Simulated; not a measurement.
# LaTiO3: two electronic states of one cell

An SCF can end in more than one state. Here LaTiO3, a thin film with vacuum on both sides, is run from each state found earlier: which lies lowest, and what else changes?

Computed, not measured: unnamed code, DFT, r2SCAN, plane waves, PAW.

### 1 The cell

Cell: a = 3.879 Å, b = 4.005 Å, c = 19.260 Å, α = 90.00°, β = 90.00°, γ = 89.91°. First neighbours, in Å of the first eight atoms: O1: 2 Ti at 1.95 to 2.06, 3 La at 2.50 to 2.71; O2: 2 Ti at 1.79 to 2.25, 1 La at 2.54; O3: 2 Ti at 1.85 to 2.06, 1 La at 2.38; O4: 2 Ti at 1.93 to 1.96, 2 La at 2.69 to 2.80; O5: 1 Ti at 2.25, 1 La at 2.44; O6: 2 Ti at 1.82 to 2.10; Ti7: 6 O at 1.82 to 2.25; Ti8: 5 O at 1.79 to 2.25.

As a file:

```xyz
10
Lattice="3.8794 0.0000 0.0000 0.0062 -4.0052 0.0000 0.0000 0.0000 19.2597" Properties=species:S:1:pos:R:3 pbc="T T T"
O     1.8871   -3.9778    2.8904
O     1.7824   -0.2677    6.8624
O     0.1499   -2.1488    2.7933
O     0.0957   -1.9386    6.8397
O     1.7983   -2.1870    0.7739
O     2.1367   -1.9195    4.8222
Ti    1.9814   -2.0306    3.0132
Ti    2.0231   -2.0404    6.9154
La    0.0851   -3.8759    1.1557
La    0.1547   -3.8687    4.9634
```

The states: A, Ti8 up (collinear spin); B, no atom with a moment over 0.3 μB (no spin polarisation). Each run reads its own saved solution as saved_state.

### 2 State A: the run

input.yaml

```yaml
crystal:
  lattice:
    - [3.879406, 0.0, 0.0]
    - [0.006195, -4.005197, 0.0]
    - [0.0, 0.0, 19.2597]
  atoms:
    - { symbol: O, position: [0.484863, 0.993156, 0.150075] }
    - { symbol: O, position: [0.459351, 0.066847, 0.356308] }
    - { symbol: O, position: [0.03779, 0.5365, 0.145036] }
    - { symbol: O, position: [0.023903, 0.484017, 0.355128] }
    - { symbol: O, position: [0.462686, 0.546037, 0.040184] }
    - { symbol: O, position: [0.550014, 0.479259, 0.25038] }
    - { symbol: Ti, position: [0.50993, 0.506999, 0.156449], spin: 1.0 }
    - { symbol: Ti, position: [0.520689, 0.50945, 0.359059], spin: 1.0 }
    - { symbol: La, position: [0.020384, 0.967708, 0.060004] }
    - { symbol: La, position: [0.03834, 0.965916, 0.257708] }
kpoints:
  mp_grid: { grid: [5, 5, 1], shift: [0.5, 0.0, 0.0] }
magnetization:
  spin_polarized: true
scf:
  occupations: { method: fermi_dirac }
  lower_state_search: "off"
  max_iter: 200
hamiltonian:
  pseudopotentials: { kind: paw }
  xc: r2scan
basis:
  ecutwfc: 500
  fft_grid_basis: typed
output:
  forces: true
  stress: true
  eigenvalues: true
  populations: true
  elf: true
  write_potential: true
  volumetric_format: npy
  dos:
    e_range: [-12, 8]
    de: 0.05
    projected: { site_lists: { La: [La], O: [O], Ti: [Ti] } }
    method: { smearing: { sigma: 0.1, scheme: gaussian } }
checkpoint:
  read: saved_state
```

The program printed, cut to the lines that bear on the results:

```text
Warning: RAYON_NUM_THREADS=2 ignored (pool sized by the plan → 2); use --threads N
La: projections on atomic orbitals take those of the free atom [Kr 4d10] 4f0 5s2 5p6 5d1 6s2, of charge +0.00 (hamiltonian.pseudopotentials.projection_atoms); the dataset's partial waves leave at most 1.9e-5 of an orbital's norm unspanned inside its sphere
[...]
Pseudopotentials: kind: paw
Pseudopotential: O, paw, valence charge 6, recommended cutoff 500 eV (meta_gga), O.paw
Pseudopotential: Ti, paw, valence charge 12, recommended cutoff 500 eV (meta_gga), Ti.paw
Pseudopotential: La, paw, valence charge 11, recommended cutoff 500 eV (meta_gga), La.paw
Functional definition: r2SCAN
[...]
Crystal: 10 atoms, lattice volume = 299.253 Å³
Basis set: ecut = 500 eV, 7563 PW (Γ), exchange–correlation on 120×120×576 points (64 copies of the dense FFT grid, shifted against one another)
Bands: 52, of which v1, the nominal top of the filled ones, is band 41 counted from 1 (40 counted from 0)
Symmetry: 1 space group operations
Space group: P1 (ITA 1), of the structure as read, at distance tolerance 6.7e-5 Å
Magnetic group: BNS 1.1 (UNI 1), of the structure as read, at distance tolerance 6.7e-5 Å
k-points: 13 of 25 (time reversal used)
[...]
Starting moments: Σ|m| = 2 μB on 2 of 10 sites; this step starts from the density that it was given
[...]
SCF iter   1: F=-20964.700126 eV  HF=-20964.644953 eV  |F-HF|=5.52e-2  |Δ(HF+E_count)|=         —  Δρ=1.63e-3 (↑1.63e-3 ↓1.41e-3)  dr2=4.23e-2  dr2_τ=6.94e-3  dr2_m=1.81e-3  M=0.380 μB ∫|m|=1.249 μB  β_m=0.30  ethr=3.92e-5  ⟨swp⟩=6.7  Hψ=9564  notcnv=0
[...]
WARN: The output density's exchange-correlation potential varies sharply where the density is thin. Do not read a vacuum level from v_tot or v_xc, or from such a field of the output density. On a cell that repeats whose density bears no net charge and no dipole along the vacuum's axis use [...]
this state was not tested for a lower state beside it, because the mixer in use, unlike msr1, does not test its closes by its own steps (another_mixer; see scf.mixing.algorithm and scf.lower_state_search)
SCF converged after 20 iterations
Magnetization: 0.3439 μB (41.1719 up, 40.8281 down)
Absolute magnetization: 1.2316 μB (∫|ρ↑−ρ↓|, with the PAW one-centre terms)
Spin contamination: 0.3623 ħ² per cell (⟨S²⟩ above its minimum at these occupations)
[...]
Free energy (F): -20964.741752 eV
[...]
E sigma→0 (E₀):  -20964.676409 eV
Entropy (-TS):   -0.130686 eV (-13.069 meV/atom)
Fermi energy:    5.062266 eV
[...]
--- Forces (eV/Å), atoms counted from 1 ---
  atom   1  O      0.70853770    -1.23769471     0.27229842
  atom   2  O      1.09213436     3.66614478    -0.42011246
  atom   3  O     -2.58692043     0.83117632     0.65979665
  atom   4  O     -1.22389622    -1.89751892    -0.40314722
  atom   5  O      0.40030870    -0.19385415     0.32723390
  atom   6  O     -0.12484380    -0.73307301     2.09734658
  atom   7  Ti     1.23956205     0.79002332    -2.88260022
  atom   8  Ti     0.32268804    -0.62296035    -1.22248204
[...]
--- Stress (GPa, compression-positive) ---
       -0.389795       0.102572      -0.087268
        0.102573      -2.221223       1.323048
       -0.087270       1.323049      -0.496347
  P = ⅓ Tr σ = -1.0358 GPa (-10.358 kbar)
--- Band table (eV; the first three rows and the last of 26) ---
[...]
--- Löwdin populations: 10 sites ---
  site symbol       q [e]    m [muB]
     0      O      6.6780     0.0050
     1      O      6.6823    -0.0335
     2      O      6.6397     0.0053
     3      O      6.7257    -0.0378
     4      O      6.7929     0.0018
     5      O      6.6421    -0.0121
     6     Ti     10.8320    -0.2945
     7     Ti     10.7236     0.7106
     8     La      9.9744    -0.0576
     9     La     10.0265     0.0505
  spilling = 0.003448 (of n_electrons = 82.000000)
```

It took 3.4 min on 2 threads of an Arm CPU, shared host; peak memory 1.2 GiB.

### 3 State A: levels and charges

States per cell by energy window, from dos.tsv and pdos.tsv (Gaussian smearing of 0.1 eV; eV from the Fermi level):

| from | to | total | up | down | La d | La f | O p | Ti d |
| --- | --- | --- | --- | --- | --- | --- | --- | --- |
| -8.0 | -7.0 | 8.13 | 4.08 | 4.04 | 0.55 | 0.05 | 5.95 | 1.06 |
| -7.0 | -6.0 | 8.15 | 4.12 | 4.03 | 0.57 | 0.07 | 6.21 | 0.95 |
| -6.0 | -5.0 | 5.79 | 2.86 | 2.92 | 0.29 | 0.08 | 4.78 | 0.40 |
| -5.0 | -4.0 | 10.00 | 5.01 | 5.01 | 0.47 | 0.15 | 8.63 | 0.40 |
| -4.0 | -3.0 | 2.73 | 1.36 | 1.37 | 0.09 | 0.04 | 2.43 | 0.09 |
| -3.0 | -2.0 | 0.17 | 0.09 | 0.08 | 0.00 | 0.00 | 0.16 | 0.00 |
| -2.0 | -1.0 | 0.00 | 0.00 | 0.00 | 0.00 | 0.00 | 0.00 | 0.00 |
| -1.0 | 0.0 | 1.89 | 1.16 | 0.73 | 0.22 | 0.15 | 0.11 | 1.36 |

The bands computed are complete only to about 1.1 eV above the Fermi level.

Gathered by element (positive charge: electrons given up): Löwdin charges also hold the electrons that the projection spills.

| element | atoms | Löwdin charge (e) | sphere moment, size (μB) |
| --- | --- | --- | --- |
| O | 6 | -0.79 to -0.64 | 0.00 to 0.03 |
| Ti | 2 | +1.17 to +1.28 | 0.18 to 0.42 |
| La | 2 | +0.97 to +1.03 | 0.02 |

The Löwdin projection spills 0.3 % of the electrons and depends on the orbitals chosen; where it disagrees with Bader's partition, neither is an observable.

The main site moments: Ti8 up.

### 4 State B: the run

input.yaml, as its differences from that of step 2:

```diff
@@ -12,4 +12,4 @@
     - { symbol: O, position: [0.550014, 0.479259, 0.25038] }
-    - { symbol: Ti, position: [0.50993, 0.506999, 0.156449], spin: 1.0 }
-    - { symbol: Ti, position: [0.520689, 0.50945, 0.359059], spin: 1.0 }
+    - { symbol: Ti, position: [0.50993, 0.506999, 0.156449] }
+    - { symbol: Ti, position: [0.520689, 0.50945, 0.359059] }
     - { symbol: La, position: [0.020384, 0.967708, 0.060004] }
@@ -19,3 +19,3 @@
 magnetization:
-  spin_polarized: true
+  spin_polarized: false
 scf:
```

The program printed, cut to the lines that bear on the results:

```text
Warning: RAYON_NUM_THREADS=2 ignored (pool sized by the plan → 2); use --threads N
La: projections on atomic orbitals take those of the free atom [Kr 4d10] 4f0 5s2 5p6 5d1 6s2, of charge +0.00 (hamiltonian.pseudopotentials.projection_atoms); the dataset's partial waves leave at most 1.9e-5 of an orbital's norm unspanned inside its sphere
[...]
Pseudopotentials: kind: paw
Pseudopotential: O, paw, valence charge 6, recommended cutoff 500 eV (meta_gga), O.paw
Pseudopotential: Ti, paw, valence charge 12, recommended cutoff 500 eV (meta_gga), Ti.paw
Pseudopotential: La, paw, valence charge 11, recommended cutoff 500 eV (meta_gga), La.paw
Functional definition: r2SCAN
[...]
Crystal: 10 atoms, lattice volume = 299.253 Å³
Basis set: ecut = 500 eV, 7563 PW (Γ), exchange–correlation on 120×120×576 points (64 copies of the dense FFT grid, shifted against one another)
Bands: 51, of which v1, the nominal top of the filled ones, is band 41 counted from 1 (40 counted from 0)
Symmetry: 1 space group operations
[...]
WARN: The output density's exchange-correlation potential varies sharply where the density is thin. Do not read a vacuum level from v_tot or v_xc, or from such a field of the output density. On a cell that repeats whose density bears no net charge and no dipole along the vacuum's axis use [...]
Entropy (-TS):   -0.156571 eV (-15.657 meV/atom)
Fermi energy:    5.100474 eV
[...]
--- Forces (eV/Å), atoms counted from 1 ---
  atom   1  O      0.72616393    -1.22733004     0.24185130
  atom   2  O      1.16044376     3.46440775    -0.26909389
  atom   3  O     -2.63462198     0.87628014     0.73711826
  atom   4  O     -1.17879696    -1.90091277    -0.20456012
  atom   5  O      0.40576383    -0.18324828     0.33975500
  atom   6  O     -0.18848750    -0.81148688     2.26442244
  atom   7  Ti     1.29873465     0.74287640    -2.87770539
  atom   8  Ti     0.23515111    -0.44799042    -1.66273517
[...]
--- Stress (GPa, compression-positive) ---
       -0.487077       0.122217      -0.107241
        0.122217      -2.665040       1.251412
       -0.107241       1.251412      -0.684572
  P = ⅓ Tr σ = -1.2789 GPa (-12.789 kbar)
--- Band table (eV; the first three rows and the last of 13) ---
[...]
--- Löwdin populations: 10 sites ---
  site symbol       q [e]
     0      O      6.6773
     1      O      6.6769
     2      O      6.6379
     3      O      6.7223
     4      O      6.7927
     5      O      6.6356
     6     Ti     10.8379
     7     Ti     10.7273
     8     La      9.9753
     9     La     10.0342
  spilling = 0.003446 (of n_electrons = 82.000000)
```

It took 57 s on 2 threads of an Arm CPU, shared host; peak memory 1 GiB.

### 5 What state B looks like

States per cell by energy window, from dos.tsv and pdos.tsv (Gaussian smearing of 0.1 eV; eV from the Fermi level):

| from | to | total | La d | La f | O p | Ti d |
| --- | --- | --- | --- | --- | --- | --- |
| -8.0 | -7.0 | 8.49 | 0.57 | 0.05 | 6.23 | 1.13 |
| -7.0 | -6.0 | 8.08 | 0.56 | 0.07 | 6.17 | 0.94 |
| -6.0 | -5.0 | 6.08 | 0.29 | 0.08 | 5.06 | 0.41 |
| -5.0 | -4.0 | 9.56 | 0.45 | 0.14 | 8.26 | 0.36 |
| -4.0 | -3.0 | 2.56 | 0.09 | 0.04 | 2.28 | 0.08 |
| -3.0 | -2.0 | 0.12 | 0.00 | 0.00 | 0.11 | 0.00 |
| -2.0 | -1.0 | 0.00 | 0.00 | 0.00 | 0.00 | 0.00 |
| -1.0 | 0.0 | 1.81 | 0.21 | 0.16 | 0.08 | 1.31 |

The bands computed are complete only to about 1.0 eV above the Fermi level.

Gathered by element (positive charge: electrons given up): Löwdin charges also hold the electrons that the projection spills.

| element | atoms | Löwdin charge (e) |
| --- | --- | --- |
| O | 6 | -0.79 to -0.64 |
| Ti | 2 | +1.16 to +1.27 |
| La | 2 | +0.96 to +1.02 |

Löwdin charges rest on a small set of atomic orbitals that misses 0.3 % of the electrons, so they need not add up to the cell's charge and can differ from Bader's even in sign.

### 6 The states side by side

| state | free energy (meV/atom) | largest site moment (μB) | size of the net moment (μB/cell) | gap (eV) | pressure (GPa) | largest force (eV/Å) | SCF cycles |
| --- | --- | --- | --- | --- | --- | --- | --- |
| A | 0.0 | 0.42 | 0.34 | metal | -1.0 | 3.85 | 20 |
| B | 4.3 | – | – | metal | -1.3 | 3.66 | 10 |

What this shows: State A wins by 4.3 meV per atom over B. The atoms are far from rest (forces to 3.8 eV/Å), so order and character hold for this geometry alone. Not all runs allow spin: where it is off, the gap in energy is mostly the cost of forbidding moments, not two ends of one search.

Keep in mind: the exchange-correlation potential is rough where the density is thin; the k mesh is coarse for a cell without a gap; stress is the mean over slab and vacuum.
